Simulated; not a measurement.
**Which arrangement of a defect in rocksalt MgO is lowest?**

Calculated with an electronic-structure code (density functional theory, PAW, plane waves); no spin–orbit coupling unless a column names it. Supercell O31Mg31Sn, charge 0, a = 8.429 Å, b = 8.429 Å, c = 8.429 Å, α = 90.00°, β = 90.00°, γ = 90.00°, the single k point (¼, ¼, ¼) without its symmetry partners. All starts hold the same atoms, so total energies compare directly. Each was relaxed with PBEsol in a fixed cell; other functionals are single points on PBEsol atoms.

Starts (places in fractions of the cell):
- start 1: Sn started on a Mg site and an O vacancy, 6.32 Å apart on the ideal sites at (0.500, 0.500, 0.500; 0.250, 0.000, 0.000)
- start 2: Sn started on a Mg site and an O vacancy, 3.65 Å apart on the ideal sites at (0.500, 0.500, 0.500; 0.250, 0.250, 0.250)
- start 3: Sn started on a Mg site and an O vacancy, 2.11 Å apart on the ideal sites at (0.500, 0.500, 0.500; 0.250, 0.500, 0.500)
- start 4: Sn started on a Mg site and an O vacancy, 4.71 Å apart on the ideal sites at (0.500, 0.500, 0.500; 0.250, 0.000, 0.500)

**Question.** Which start is likely to end lowest, and by about how much?

**Answer.** PBEsol: start 3, by 1.01 eV over the next; HSE06: start 3, by 1.10 eV over the next.

```
  start  PBEsol energy above the lowest (eV)  HSE06 energy above the lowest (eV)  moment (μB; PBEsol, HSE06)    nearest atoms at the end (Å)
start 1                                 1.01                                1.11                 0 (no spin)  O 2.28, O 2.28, O 2.28, O 2.28
start 2                                 1.01                                1.10                 0 (no spin)  O 2.28, O 2.28, O 2.28, O 2.28
start 3                                 0.00                                0.00                 0 (no spin)  O 2.28, O 2.28, O 2.30, O 2.30
start 4                                 1.03                                1.12                 0 (no spin)  O 2.27, O 2.28, O 2.28, O 2.28
```

The functionals agree on the lowest. By HSE06 the Boltzmann weight of the second against the lowest is about 3e-06 at 1000 K, before site counts and vibrations. By HSE06, against the pair started farthest apart (start 1), the nearest (start 3) lies 1.11 eV lower; the far pair isn't yet free of its partner and images. Two or more spare electrons ran without spin, so states with unpaired spins weren't tried; where they sit decides much of these differences.

Nearest atoms count from the first placed atom, else from the first vacant site. Each end is a point of small forces, not tested as a minimum, and a lower structure may exist that no start reached.

Wall-clock times with 63 atoms in the input: PBEsol relaxation (4 runs), 18 to 36 s each; HSE06 single point (4 runs), 74 s to 3.3 min each. They ran on 8 threads of various AMD EPYC and Intel Xeon processors. Launch command: `dft run in.yaml --threads 8 --pin off --max-ram 13300MiB --runs-dir r --events-out ev --progress --plain`. The times give a sense of scale, and aren't a controlled comparison. The hosts were shared with other jobs. The program was a development build.
